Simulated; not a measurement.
input.yaml

```yaml
crystal:
  lattice:
    - [-2.9778858948, 2.9778858948, 2.9778858948]
    - [2.9778858948, -2.9778858948, 2.9778858948]
    - [2.9778858948, 2.9778858948, -2.9778858948]
  atoms:
    - { symbol: Rb, position: [0.0, 0.0, 0.0] }
hamiltonian:
  xc: rpbe
  pseudopotentials:
    kind: paw
    paw:
      Rb: "pseudopotentials/Rb.paw"
basis:
  ecutwfc: 420
  fft_grid_basis: typed
kpoints:
  mp_grid: { grid: [13, 13, 13], shift: [0, 0, 0] }
magnetization:
  spin_polarized: false
scf:
  occupations: { method: fermi_dirac, width: 0.1 }
output:
  stress: true
```

Output

```
Engine: dft, aarch64-unknown-linux-gnu
Pseudopotentials: kind: paw
Pseudopotential: Rb, paw, valence charge 9, recommended cutoff 420 eV (normal) 
Functional definition: RPBE
  parameter kappa = 0.804
  parameter beta = 0.06672455060314922
  exchange = rpbe_x(kappa = kappa, mu = beta*pi^2/3)
  correlation = pbe_c(beta = beta)
Crystal: 1 atoms, lattice volume = 105.629 Å³
Basis set: ecut = 420 eV, 2093 PW (Γ)
Bands: 9, of which v1, the nominal top of the filled ones, is band 5 counted from 1 (4 counted from 0)
Symmetry: 48 space group operations
Space group: Im-3m (ITA 229), of the structure as read, at distance tolerance 4.7e-5 Å
k-points: 84 of 2197
Non-local potential: Rb, projectors of the file, l = 0: 3, l = 1: 2, l = 2: 2
PAW form: soft (Blöchl's): semilocal exchange-correlation on the pseudo side does not see the compensation charge
PAW frozen core: Rb, regenerated for the run's functional, and the local potential with it (the file was generated under x = pbe(κ = 0.804, μ = 0.2195149727645171), c = pbe(β = 0.06672455060314922))
PAW one-centre angular grid: Rb, 110 points (default); XC on 64 Gauss nodes
Initial density: superposition of atomic densities (neutral atoms: chi_scale 0, normalization atom), corrected by the library's trained network
Initial wavefunctions: pseudopotential atomic-orbital guess
Functional: x = rpbe, c = pbe(β = 0.06672455060314922)
SCF iter   1: F=—  HF=-3274.142257 eV  |F-HF|=—  |Δ(HF+E_count)|=         —  Δρ=9.51e-4  dr2=4.71e-4  ethr=1.77e-3  ⟨swp⟩=7.9  Hψ=6456  notcnv=0
SCF iter   2: F=—  HF=-3274.143364 eV  |F-HF|=—  |Δ(HF+E_count)|=   1.11e-3  Δρ=6.14e-4  dr2=2.07e-4  ethr=5.23e-6  ⟨swp⟩=2.6  Hψ=1871  notcnv=0
SCF iter   3: F=—  HF=-3274.143573 eV  |F-HF|=—  |Δ(HF+E_count)|=   2.09e-4  Δρ=1.26e-4  dr2=5.05e-6  ethr=2.30e-6  ⟨swp⟩=2.8  Hψ=1097  notcnv=0
SCF iter   4: F=—  HF=-3274.143578 eV  |F-HF|=—  |Δ(HF+E_count)|=   4.76e-6  Δρ=3.88e-5  dr2=9.34e-7  ethr=5.62e-8  ⟨swp⟩=1.9  Hψ=873  notcnv=0
SCF iter   5: F=—  HF=-3274.143580 eV  |F-HF|=—  |Δ(HF+E_count)|=   2.21e-6  Δρ=1.17e-5  dr2=1.85e-7  ethr=1.04e-8  ⟨swp⟩=2.9  Hψ=1153  notcnv=0
SCF iter   6: F=-3274.143580 eV  HF=-3274.143580 eV  |F-HF|=6.44e-9  |Δ(HF+E_count)|=   4.37e-8  Δρ=7.17e-6  dr2=4.64e-8  ethr=1.11e-9  ⟨swp⟩=4.1  Hψ=2275  notcnv=0
SCF 1 converged in 6 iterations: F = -3274.143580 eV  dr2 = 4.64e-8
SCF converged after 6 iterations
Free energy (F): -3274.143580 eV
Harris-Foulkes:  -3274.143580 eV  (|F-HF|=6.44e-9)
Internal energy: -3274.111822 eV  (E = F + TS)
E sigma→0 (E₀):  -3274.127701 eV
Entropy (-TS):   -0.031757 eV (-31.757 meV/atom)
Fermi energy:    1.493146 eV
--- Per-component energies (eV) ---
  E_band       = -124.123051
  E_kinetic    = 190.649997
  E_local      = -737.973128  (includes V_loc(G=0)·N_el)
  E_nonlocal   = 172.312014
  E_hartree    = 211.132427
  E_xc         = -129.813633
  E_vxc        = -135.223201  (∫ρ·V_xc dr)
  E_paw        = -2624.001824  (= ΣΔE_a)
  E_vpaw       = -36.156670  (= ΣTr[D̂ρ^β])
  E_aug_tail   = -0.000001  (compensation charges beyond the density's cutoff)
  E_ewald      = -356.351581
  E_core_change = -0.066094  (= ΣΔE_core)
  E_smearing   = -0.031757  (= −TS)
  E_closure    = -0.000000  (closes the sum)
  Σ components = -3274.143580   (vs F -3274.143580, Δ=0.00e0)
--- Stress (GPa, compression-positive) ---
       -0.096803       0.000000       0.000000
        0.000000      -0.096803       0.000000
       -0.000000      -0.000000      -0.096803
  P = ⅓ Tr σ = -0.0968 GPa (-0.968 kbar)
```

Run time: a run of the RPBE equation of state behind this took 2 s on 4 threads (processor not recorded). The program was a development build.
